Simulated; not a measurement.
BeTe in the h-MgO-type structure (no longer in that coordination), relaxed with r2SCAN. It is hexagonal, P6_3/mmc (No. 194); conventional cell a = 4.031 Å, c = 8.144 Å, 28.65 Å³ an atom. Around Be lie 3 Te at 2.33 Å; around Te lie 3 Be at 2.33 Å.

```cif
data_structure
_symmetry_space_group_name_H-M 'P6_3/mmc'
_symmetry_Int_Tables_number 194
_cell_length_a 4.0309
_cell_length_b 4.0309
_cell_length_c 8.1440
_cell_angle_alpha 90.000
_cell_angle_beta 90.000
_cell_angle_gamma 120.000
_cell_volume 114.59
loop_
_atom_site_label
_atom_site_type_symbol
_atom_site_symmetry_multiplicity
_atom_site_Wyckoff_symbol
_atom_site_fract_x
_atom_site_fract_y
_atom_site_fract_z
_atom_site_occupancy
Be1 Be 2 c 0.33333 0.66667 0.25000 1
Te1 Te 2 d 0.66667 0.33333 0.25000 1
```

4 runs of a plane-wave code on this cell differ in the functional (and in the settings that go with it). Levels are in eV from each run's valence top; v1 is the last filled band, c1 the first empty one.

Run A, mean stress -0.2 GPa (compression positive):
```
point     v5     v3     v1    c1    c2    c3
    Γ  -0.80  -0.78  -0.59  4.54  4.65  5.62
    M  -4.87  -2.02  -0.15  3.75  4.00  4.55
    K  -4.44  -3.67  -0.50  4.44  4.44  5.84
```

Run B, mean stress -0.4 GPa (compression positive):
```
point     v5     v3     v1    c1    c2    c3
    Γ  -0.83  -0.79  -0.59  5.06  5.19  6.16
    M  -5.02  -2.07  -0.15  4.24  4.50  5.07
    K  -4.58  -3.76  -0.51  4.96  4.96  6.30
```

Run C, mean stress -2.2 GPa (compression positive):
```
point     v5     v3     v1    c1    c2    c3
    Γ  -0.77  -0.75  -0.59  3.27  3.48  4.49
    M  -4.50  -1.92  -0.16  2.65  2.93  3.43
    K  -4.07  -3.47  -0.50  3.30  3.30  4.71
```

Run D, mean stress -0.4 GPa (compression positive):
```
point     v5     v3     v1    c1    c2    c3
    Γ  -0.80  -0.80  -0.60  4.39  4.49  5.44
    M  -4.96  -2.05  -0.15  3.55  3.80  4.37
    K  -4.52  -3.71  -0.50  4.25  4.25  5.63
```

Task: Match the runs to LDA, HSE06, DDH-PBE0, PBE0.

Result: A is DDH-PBE0, B is PBE0, C is LDA, D is HSE06. In order of the gap: LDA 2.45, HSE06 3.35, DDH-PBE0 3.54, PBE0 4.02 eV.

No spin polarisation. The prototype was imposed, so other structures may be more stable.

No spin-orbit coupling is included; it can move band edges with weight on the heavy atoms by tenths of an eV.

The stress of a hybrid is loosely converged in these runs.

The meshes of the hybrids are coarse, so their gaps aren't converged to the digits shown.

Cost: 8 timed runs behind this (inputs of 4 atoms) took 9.7 s to 4.4 min of wall time each (median 85 s), on 2 threads of AMD EPYC (Zen 3). Of these: LDA single point, 9.7 s; PBE band structure, 11 s; r2SCAN relaxation, 29 s; PBE relaxation, 51 s; PBE0 single point, 3.3 min; HSE06 single point, 3.4 min. Launch command: `dft run input.yaml --threads 2 --pin off --max-ram 2211MiB --backend cpu --events-out ev --progress --plain --runs-dir out`. This isn't a like-for-like benchmark. The hosts were shared with other jobs. The program was a development build.
